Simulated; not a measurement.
Relaxing Cr₃Te

These are results of an electronic-structure code, DFT PBE, scalar-relativistic, plane waves, PAW, not measurements. Cutoff 420 eV, Γ-centred k mesh, Gaussian smearing, no spin polarisation in the final step.

The start puts Cr₃Te on the A15 structure type (Pm-3n, No. 223), with Te in place of Si, at a guessed volume.

```
CELL_PARAMETERS angstrom
5.20584 0.00000 0.00000
0.00000 5.20584 0.00000
0.00000 0.00000 5.20584
ATOMIC_POSITIONS crystal
Cr 0.00000 0.50000 0.25000
Cr 0.00000 0.50000 0.75000
Cr 0.25000 0.00000 0.50000
Cr 0.75000 0.00000 0.50000
Cr 0.50000 0.75000 0.00000
Cr 0.50000 0.25000 0.00000
Te 0.00000 0.00000 0.00000
Te 0.50000 0.50000 0.50000
```

Cell and atoms relax at zero pressure; the relaxation can't lower the symmetry of the start. After a coarse first stage the cell is made exact in the group found at 0.06 Å.

The zero of energy is the elements' standard structures at the same level; no fitted shifts are applied.

Task: Describe the relaxed structure.

Result: It keeps Pm-3n (No. 223). The result has the A15 structure. Conventional cell: a = 4.775 Å. Cr has 2 Cr at 2.39 Å, 4 Te at 2.67 Å and 8 Cr at 2.92 Å; Te is coordinated by 12 Cr at 2.67 Å.

```cif
data_structure
_symmetry_space_group_name_H-M 'Pm-3n'
_symmetry_Int_Tables_number 223
_cell_length_a 4.7748
_cell_length_b 4.7748
_cell_length_c 4.7748
_cell_angle_alpha 90.000
_cell_angle_beta 90.000
_cell_angle_gamma 90.000
_cell_volume 108.86
loop_
_atom_site_label
_atom_site_type_symbol
_atom_site_symmetry_multiplicity
_atom_site_Wyckoff_symbol
_atom_site_fract_x
_atom_site_fract_y
_atom_site_fract_z
_atom_site_occupancy
Cr1 Cr 6 c 0.00000 0.50000 0.25000 1
Te1 Te 2 a 0.00000 0.00000 0.00000 1
```

Task: What are its volume, energy, density and gap?

Result: The volume per atom is 13.61 Å³. The density is 8.65 g/cm³, the energy over the elements is 0.39 eV/atom and the gap on the 8×8×8 mesh is 0 eV (a metal).

The final run used a 8×8×8 mesh on its 8-atom cell and 0.10 eV smearing. For metals, differences of a few meV/atom aren't resolved. Spin–orbit coupling is left out. A structure relaxed within its symmetry needn't be a true minimum. The steps took about 3 core-minutes in all.